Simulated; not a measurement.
input.yaml

```yaml
crystal:
  lattice:
    - [0.0, 2.0965977581, 2.0965977581]
    - [2.0965977581, 0.0, 2.0965977581]
    - [2.0965977581, 2.0965977581, 0.0]
  atoms:
    - { symbol: Ag, position: [0.0, 0.0, 0.0] }
hamiltonian:
  xc: revpbe
  pseudopotentials:
    kind: paw
    paw:
      Ag: "pseudopotentials/Ag.paw"
basis:
  ecutwfc: 420
  fft_grid_basis: typed
kpoints:
  mp_grid: { grid: [21, 21, 21], shift: [0, 0, 0] }
magnetization:
  spin_polarized: false
scf:
  occupations: { method: fermi_dirac, width: 0.1 }
```

Output

```
Engine: dft, aarch64-unknown-linux-gnu
Pseudopotentials: kind: paw
Pseudopotential: Ag, paw, valence charge 19, recommended cutoff 420 eV (normal) 
Functional definition: revPBE
  parameter kappa = 1.245
  parameter beta = 0.06672455060314922
  exchange = pbe_x(kappa = kappa, mu = beta*pi^2/3)
  correlation = pbe_c(beta = beta)
Crystal: 1 atoms, lattice volume = 18.432 Å³
Basis set: ecut = 420 eV, 339 PW (Γ)
Bands: 14, of which v1, the nominal top of the filled ones, is band 10 counted from 1 (9 counted from 0)
Symmetry: 48 space group operations
Space group: Fm-3m (ITA 225), of the structure as read, at distance tolerance 2.6e-5 Å
k-points: 286 of 9261
Non-local potential: Ag, projectors of the file, l = 0: 3, l = 1: 2, l = 2: 2, l = 3: 1
PAW form: soft (Blöchl's): semilocal exchange-correlation on the pseudo side does not see the compensation charge
PAW frozen core: Ag, regenerated for the run's functional, and the local potential with it (the file was generated under x = pbe(κ = 0.804, μ = 0.2195149727645171), c = pbe(β = 0.06672455060314922))
PAW one-centre angular grid: Ag, 590 points (default); XC on 64 Gauss nodes
Initial density: superposition of atomic densities (neutral atoms: chi_scale 0, normalization atom), corrected by the library's trained network
Initial wavefunctions: pseudopotential atomic-orbital guess
Functional: x = revpbe(κ = 1.245, μ = 0.2195149727645171), c = pbe(β = 0.06672455060314922)
SCF iter   1: F=—  HF=-7596.242072 eV  |F-HF|=—  |Δ(HF+E_count)|=         —  Δρ=3.63e-3  dr2=2.20e-3  ethr=1.77e-3  ⟨swp⟩=4.8  Hψ=19995  notcnv=0
SCF iter   2: F=—  HF=-7596.241740 eV  |F-HF|=—  |Δ(HF+E_count)|=   3.32e-4  Δρ=1.17e-3  dr2=1.69e-4  ethr=1.16e-5  ⟨swp⟩=1.9  Hψ=7539  notcnv=0
SCF iter   3: F=—  HF=-7596.241749 eV  |F-HF|=—  |Δ(HF+E_count)|=   8.37e-6  Δρ=3.90e-4  dr2=7.22e-6  ethr=8.90e-7  ⟨swp⟩=2.3  Hψ=5396  notcnv=0
SCF iter   4: F=—  HF=-7596.241749 eV  |F-HF|=—  |Δ(HF+E_count)|=   4.96e-9  Δρ=4.64e-5  dr2=1.78e-7  ethr=3.80e-8  ⟨swp⟩=2.0  Hψ=6319  notcnv=0
iter 5 did not close the SCF: its close was put off for the readings that it lacked (scf_convergence_deferred on its scf_iter line)
SCF iter   5: F=-7596.241749 eV  HF=-7596.241749 eV  |F-HF|=3.08e-9  |Δ(HF+E_count)|=   2.19e-7  Δρ=5.67e-6  dr2=4.69e-9  ethr=9.38e-10  ⟨swp⟩=2.8  Hψ=6708  notcnv=0
SCF iter   6: F=-7596.241749 eV  HF=-7596.241749 eV  |F-HF|=3.91e-11  |Δ(HF+E_count)|=  5.28e-10  Δρ=6.05e-7  dr2=5.37e-11  ethr=2.47e-11  ⟨swp⟩=1.0  Hψ=10946  notcnv=0
SCF 1 converged in 6 iterations: F = -7596.241749 eV  dr2 = 5.37e-11
SCF converged after 6 iterations
Free energy (F): -7596.241749 eV
Harris-Foulkes:  -7596.241749 eV  (|F-HF|=3.91e-11)
Internal energy: -7596.230871 eV  (E = F + TS)
E sigma→0 (E₀):  -7596.236310 eV
Entropy (-TS):   -0.010878 eV (-10.878 meV/atom)
Fermi energy:    15.817530 eV
--- Per-component energies (eV) ---
  E_band       = -260.576421
  E_kinetic    = 526.715054
  E_local      = -2314.962340  (includes V_loc(G=0)·N_el)
  E_nonlocal   = 79.515436
  E_hartree    = 1046.988482
  E_xc         = -184.685983
  E_vxc        = -234.318698  (∫ρ·V_xc dr)
  E_paw        = -3907.813375  (= ΣΔE_a)
  E_vpaw       = -411.502696  (= ΣTr[D̂ρ^β])
  E_aug_tail   = 0.000323  (compensation charges beyond the density's cutoff)
  E_ewald      = -2841.909009
  E_core_change = -0.079459  (= ΣΔE_core)
  E_smearing   = -0.010878  (= −TS)
  E_closure    = -0.000000  (closes the sum)
  Σ components = -7596.241749   (vs F -7596.241749, Δ=0.00e0)
```

Run time: a run of the calculation behind this took 1.7 s on 4 threads (processor not recorded). The program was a development build.
